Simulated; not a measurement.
**Sn3GeSe4: a bulk modulus from differences**

The structure comes from a generated guess, relaxed at this level; another structure or a mixture of phases may lie lower.

Method: DFT PBE, scalar-relativistic, plane waves, PAW. Settings of the last relaxation (8-atom cell): 420 eV, 10×10×10 k points, Gaussian smearing of 0.10 eV, no spin polarisation.

```
CELL_PARAMETERS angstrom
-2.98736 2.98736 5.96670
2.98736 -2.98736 5.96670
2.98736 2.98736 -5.96670
ATOMIC_POSITIONS crystal
Sn 0.50000 0.50000 0.00000
Sn 0.75000 0.25000 0.50000
Sn 0.25000 0.75000 0.50000
Ge 0.00000 0.00000 0.00000
Se 0.75890 0.75890 0.00000
Se 0.24110 0.24110 0.00000
Se 0.50000 0.00000 0.50000
Se 0.00000 0.50000 0.50000
```

The cell was set to several volumes, with shape and atoms relaxed at each where symmetry leaves them free. Pressure is positive in compression, and energies count from the lowest row.

```
row  V (Å³/atom)  P (GPa)  ΔE (meV/atom)  gap on mesh (eV)
  1       23.429     8.40           74.9              0.06
  2       24.228        ?              ?                 ?
  3       25.027     3.53           16.7              0.10
  4       25.826     1.62            3.9              0.12
  5       26.624     0.00            0.0              0.00
  6       27.423    -1.39            3.5              0.00
  7       28.222    -2.57           13.5              0.00
  8       29.287    -3.88           35.0              0.00
```

Q: Find B = −V·ΔP/ΔV from rows 4 and 6 and from rows 1 and 3, and from the two its slope B′ and its value B0 at zero pressure.

A: Rows 4 and 6 give −(25.826 + 27.423)/2 × (-1.39 − (1.62))/(27.423 − 25.826) = 50.2 GPa at a mean pressure of 0.12 GPa. Rows 1 and 3 give −(23.429 + 25.027)/2 × (3.53 − (8.40))/(25.027 − 23.429) = 73.8 GPa at a mean pressure of 5.96 GPa. So B′ = (73.8 − 50.2)/(5.96 − (0.12)) = 4.04 and B0 = 50.2 − 4.04 × (0.12) = 49.7 GPa. A third-order Birch–Murnaghan fit to all the energies gives B0 = 49.9 GPa and B′ = 4.3.

Q: Estimate the pressure and energy of row 2.

A: From row 5, V0 = 26.624 × (1 + (0.00)/49.7) = 26.624 Å³/atom. Murnaghan's form P = (B0/B′)·[(V0/V)^B′ − 1] gives (49.7/4.04) × [(26.624/24.228)^4.04 − 1] = 5.70 GPa; the computed pressure is 5.77 GPa, so the estimate is off by -0.07 GPa. The work of compression from row 3, with the mean of the two pressures, gives ΔE = 16.7 + (5.70 + 3.53)/2 × (25.027 − 24.228)/160.2 × 1000 = 39.7 meV/atom (1 eV/Å³ = 160.2 GPa); the computed value is 39.7 meV/atom. Its gap on the mesh is 0.07 eV.

All volumes keep the k mesh of the relaxed cell. A structure relaxed within its symmetry needn't be a true minimum. Another cell of Sn3GeSe4 relaxed alike, in Pm, lies 15 meV/atom lower, so this cell isn't the stable form at this level.

Wall-clock times with 8 atoms in the input, where recorded: PBE fixed-volume relaxation (7 runs), 92 s to 2.9 min each; PBE cell relaxation (2 runs), 2 to 6 min each. They ran on one thread of Intel Xeon 6975P-C (Granite Rapids). Launch command: `dft run input.yaml --threads 1 --pin off --max-ram 2560MiB --backend cpu --events-out ev --progress --plain --runs-dir out`. The times give a sense of scale, and aren't a controlled comparison. The hosts were shared with other jobs. The program was a development build.
